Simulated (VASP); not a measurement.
# H on Co(0001): binding against coverage, part 3 of 12

Aim: adsorption energy and work function of H on Co(0001) from low coverage to a full layer.

VASP 6.6.1, plane waves and PAW; the level of theory is named at each step.

Still holding for the runs below: The magnetic state follows from one typed start and may not be the lowest.

So far. Step 4 (Relaxing the atoms): Energy at zero smearing: -6.73444 eV. Step 5 (Relaxing the slab, cell 1 x 1, k-mesh 12×12×1): The run ended after 5 ionic steps, 0.019 eV below its first step, once the forces on the free atoms met EDIFFG = -0.03.

### Step 6. The vacuum level, cell 1 x 1, k-mesh 12×12×1

Level of this step: PBE, spin-polarised from a ferromagnetic start; plane waves and PAW (Co) (VASP).

A static run writes the electrostatic potential without exchange and correlation (LVHAR), which is flat in the vacuum and gives the level to count from. The dipole correction cancels the field that unlike faces would set up across the vacuum.

Input file INCAR:

```
SYSTEM = Co
PREC = Normal
ENCUT = 320
EDIFF = 1E-06
NELM = 120
ISMEAR = 1
SIGMA = 0.15
LREAL = .FALSE.
ALGO = Fast
GGA = PE
NBANDS = 31
ISPIN = 2
MAGMOM = 2 2 2 2
LASPH = .TRUE.
LMAXMIX = 4
LORBIT = 11
LWAVE = .FALSE.
LCHARG = .FALSE.
KPAR = 8
IDIPOL = 3
LDIPOL = .TRUE.
DIPOL = 0.5 0.5 0.5
LVHAR = .TRUE.
LVACPOTAV = .TRUE.
```

Input file POSCAR:

```
Co
1.0
    2.4880051211      0.0000000000      0.0000000000
    1.2440025606      2.1546756396      0.0000000000
    0.0000000000      0.0000000000     21.0369379516
Co
4
Selective dynamics
Direct
    0.6666666700      0.6666666700      0.3565157600  F F F
    0.0000000000      0.0000000000      0.4521719200  F F F
    0.6666666700      0.6666666700      0.5499533346  T T T
    0.0000000000      0.0000000000      0.6422520367  T T T
```

Input file KPOINTS:

```
Automatic mesh
0
Gamma
12 12 1
0 0 0
```

The projector-augmented-wave data sets are Co (PBE family, release 64).

Command:

```console
> mpirun -np 8 vasp_std
```

Output:

```text
[... set-up lines as in an earlier step ...]
 entering main loop
       N       E                     dE             d eps       ncg     rms          rms(c)
DAV:   1     0.208249364230E+03    0.20825E+03   -0.12095E+04  2356   0.864E+02
DAV:   2    -0.185988213445E+02   -0.22685E+03   -0.20952E+03  2440   0.238E+02
DAV:   3    -0.304827466168E+02   -0.11884E+02   -0.11556E+02  2671   0.772E+01
DAV:   4    -0.306256256270E+02   -0.14288E+00   -0.14283E+00  2715   0.910E+00
DAV:   5    -0.306301608391E+02   -0.45352E-02   -0.45351E-02  3537   0.111E+00    0.202E+01
RMM:   6    -0.374132808693E+02   -0.67831E+01   -0.35722E+01  2686   0.549E+01    0.400E+01
RMM:   7    -0.342386619583E+02    0.31746E+01   -0.97600E+00  2709   0.257E+01    0.366E+01
RMM:   8    -0.565849030877E+02   -0.22346E+02   -0.44196E+00  2833   0.180E+01    0.569E+01
RMM:   9    -0.278770760582E+02    0.28708E+02   -0.18056E+00  2731   0.118E+01    0.224E+01
RMM:  10    -0.307398057587E+02   -0.28627E+01   -0.41745E+00  2864   0.168E+01    0.330E+01
RMM:  11    -0.259761138525E+02    0.47637E+01   -0.22405E+00  2830   0.134E+01    0.158E+01
RMM:  12    -0.256051767054E+02    0.37094E+00   -0.64655E-01  2818   0.563E+00    0.598E+00
RMM:  13    -0.256470073772E+02   -0.41831E-01   -0.17255E-01  2701   0.322E+00    0.399E+00
RMM:  14    -0.258712815169E+02   -0.22427E+00   -0.28601E-01  2929   0.272E+00    0.234E+00
RMM:  15    -0.261905187102E+02   -0.31924E+00   -0.32919E-01  2997   0.251E+00    0.184E+00
RMM:  16    -0.263532391553E+02   -0.16272E+00   -0.12875E-01  2894   0.132E+00    0.140E+00
RMM:  17    -0.264703668785E+02   -0.11713E+00   -0.47427E-02  2896   0.102E+00    0.950E-01
RMM:  18    -0.265689510324E+02   -0.98584E-01   -0.32864E-02  2908   0.730E-01    0.771E-01
RMM:  19    -0.266412435100E+02   -0.72292E-01   -0.18500E-02  2923   0.555E-01    0.271E-01
RMM:  20    -0.266797936077E+02   -0.38550E-01   -0.67157E-03  2901   0.315E-01    0.267E-01
RMM:  21    -0.267093279471E+02   -0.29534E-01   -0.76036E-03  2952   0.302E-01    0.281E-01
RMM:  22    -0.267234413731E+02   -0.14113E-01   -0.33429E-03  2942   0.237E-01    0.167E-01
RMM:  23    -0.267294160958E+02   -0.59747E-02   -0.10612E-03  2897   0.138E-01    0.148E-01
RMM:  24    -0.267354182461E+02   -0.60022E-02   -0.45751E-04  2912   0.819E-02    0.881E-02
RMM:  25    -0.267414485141E+02   -0.60303E-02   -0.39033E-04  2926   0.832E-02    0.645E-02
RMM:  26    -0.267460900762E+02   -0.46416E-02   -0.36882E-04  2985   0.660E-02    0.374E-02
RMM:  27    -0.267482674437E+02   -0.21774E-02   -0.59142E-05  2886   0.371E-02    0.336E-02
RMM:  28    -0.267497739223E+02   -0.15065E-02   -0.39736E-05  2906   0.262E-02    0.162E-02
RMM:  29    -0.267505581697E+02   -0.78425E-03   -0.29973E-05  2789   0.191E-02    0.145E-02
RMM:  30    -0.267509021363E+02   -0.34397E-03   -0.11257E-05  2426   0.114E-02    0.105E-02
RMM:  31    -0.267510849765E+02   -0.18284E-03   -0.52123E-06  2266   0.777E-03    0.949E-03
RMM:  32    -0.267511555873E+02   -0.70611E-04   -0.25882E-06  2157   0.514E-03    0.783E-03
RMM:  33    -0.267511709231E+02   -0.15336E-04   -0.78412E-07  2044   0.362E-03    0.664E-03
RMM:  34    -0.267511784778E+02   -0.75547E-05   -0.61780E-07  1990   0.303E-03    0.538E-03
RMM:  35    -0.267511794498E+02   -0.97192E-06   -0.17655E-07  1907   0.227E-03
 -----------------------------------------------------------------------------
|                                                                             |
|           W    W    AA    RRRRR   N    N  II  N    N   GGGG   !!!           |
|           W    W   A  A   R    R  NN   N  II  NN   N  G    G  !!!           |
|           W    W  A    A  R    R  N N  N  II  N N  N  G       !!!           |
|           W WW W  AAAAAA  RRRRR   N  N N  II  N  N N  G  GGG   !            |
|           WW  WW  A    A  R   R   N   NN  II  N   NN  G    G                |
|           W    W  A    A  R    R  N    N  II  N    N   GGGG   !!!           |
|                                                                             |
|     Did not find any points to average over, which means that no vacuum     |
|     field-free region was found. Please increase the size of  your cell     |
|     in the dimension of the dipole correction to obtain accurate            |
|     workfunction values.                                                    |
|                                                                             |
 -----------------------------------------------------------------------------

   1 F= -.26751179E+02 E0= -.26752282E+02  d E =0.330835E-02  mag=     6.7984
```

Run time: 29 s. Hardware: 8 MPI ranks of AMD EPYC 7R43, shared host; peak memory 1.2 GiB.

Parts of OUTCAR (step 6):

```text
   NELECT =      36.0000    total number of electrons

 dipolmoment           0.000000      0.000000     -0.001910 electrons x Angstroem

 E-fermi :   1.0306

 spin component 1
 k-point     1 :       0.0000    0.0000    0.0000
  band No.  band energies     occupation
    ...
     20      -0.0396      1.00000
     21      -0.0396      1.00000
     22       0.0732      1.00000
     23       0.0732      1.00000
     24       0.2014      1.00000
     25       1.1963     -0.03287
     26       5.6938      0.00000
     27       5.7808      0.00000
     28       7.0938      0.00000
     29       8.0013      0.00000
    ...

 k-point     2 :       0.0833    0.0000    0.0000
  band No.  band energies     occupation
    ...
     20      -0.4108      1.00000
     21      -0.1729      1.00000
     22      -0.0406      1.00000
     23       0.0908      1.00000
     24       0.8741      1.02905
     25       1.9410     -0.00000
     26       5.9231      0.00000
     27       5.9880      0.00000
     28       7.3222      0.00000
     29       8.1756      0.00000
    ...

  Total       -1.3236526     -1.3236526     -0.6912472     -0.0000000      0.0000000      0.0000000
  in kB      -18.8048080    -18.8048080     -9.8203799     -0.0000000      0.0000000      0.0000000
  external PRESSURE =     -15.8099987 kB  Pullay stress =       0.0000000 kB

 POSITION                                       TOTAL-FORCE (eV/Angst)
 -----------------------------------------------------------------------------------
      2.48801      1.43645      7.50000         0.000000     -0.000000      0.402881
      0.00000      0.00000      9.51231        -0.000000      0.000000     -0.451502
      2.48801      1.43645     11.56933         0.000000     -0.000000      0.022753
      0.00000      0.00000     13.51102        -0.000000     -0.000000      0.025868
 -----------------------------------------------------------------------------------
    total drift:                               -0.000001     -0.000000      0.001375

  FREE ENERGIE OF THE ION-ELECTRON SYSTEM (eV)
  ---------------------------------------------------
  free  energy   TOTEN  =       -26.7511794498 eV

  energy  without entropy=      -26.7544877971  energy(sigma->0) =      -26.75228223

 vacuum level on the upper side and lower side of the slab         5.945         6.005

 magnetization (x)
# of ion       s       p       d       tot
------------------------------------------
    1       -0.012  -0.044   1.802   1.746
    2       -0.013  -0.051   1.768   1.704
    3       -0.013  -0.052   1.757   1.692
    4       -0.012  -0.044   1.786   1.729
--------------------------------------------------
tot         -0.050  -0.190   7.113   6.872

[... 6 parts as in an earlier step ...]

[... 16 further parts left out ...]
```

Numbers from this step:

* electronic cycles: 35
* Fermi energy: 1.031 eV
* dipole moment: 0, 0, -0.00191 e·Å
* vacuum levels: 5.945, 6.005 eV
* work functions of the upper and lower face: 4.914, 4.974 eV

The planar average of the electrostatic potential oscillates, so the rows of the table below give means over windows of 1 Å about each position, cut where the curve ends. Its maxima inside the range that stand out by 2 % of the span (Å: eV): 8.5: -0.939, 10.5: -0.596, 12.5: -1.62. Its minima: 7.5: -22.1, 9.5: -22.4, 11.6: -22.3, 13.5: -22.2.

Zero at the Fermi level. The planar average of the electrostatic potential by height; means over each step:

height (Å), planar average of the electrostatic potential (eV) and a bar from the least value:
```
        0        5.0 ##############################
        1        5.0 ##############################
        2        5.0 ##############################
        3        5.0 ##############################
        4        5.0 ##############################
        5        4.9 ##############################
        6        3.6 ###########################
        7      -10.0 ####
        8      -10.4 ###
        9      -10.2 ###
       10      -10.7 ##
       11       -9.0 ######
       12      -12.1 
       13      -10.4 ###
       14      -10.3 ###
       15        3.5 ###########################
       16        4.8 ##############################
       17        4.9 ##############################
       18        4.9 ##############################
       19        4.9 ##############################
       20        4.9 ##############################
```

Force by atom:

```csv
atom,x (eV/Å),y (eV/Å),z (eV/Å),size
Co1,0.000,0.000,0.403,0.403
Co2,0.000,0.000,-0.452,0.452
Co3,0.000,0.000,0.023,0.023
Co4,0.000,0.000,0.026,0.026
```

The vacuum level lies 4.91 eV above the Fermi level at the upper face; the two faces differ by 0.06 eV, the step that the slab's dipole of -0.002 e·Å makes.

The program found no field-free point at its default tolerance, but its printed level agrees with the flat part of the planar average.

(Part 3 of 12 ends here.)

[Lines on the potential files, build, host, timing and source positions are cut from VASP's logs without a mark.]

[Logs are printed without paths, hosts, clocks, repeated set-up lines and the standing remarks that a program may print on its own settings, such as how far it seeks lower states.]

[Hosts, paths, dates, database ids (printed as entryN), source tags and the programs' standing remarks are cut or masked in the printed files.]

[Runs that stopped without an error message from VASP are left out.]

[In band tables of VASP the shares of atoms and orbitals are scaled to a sum of 1 inside the atoms' spheres.]
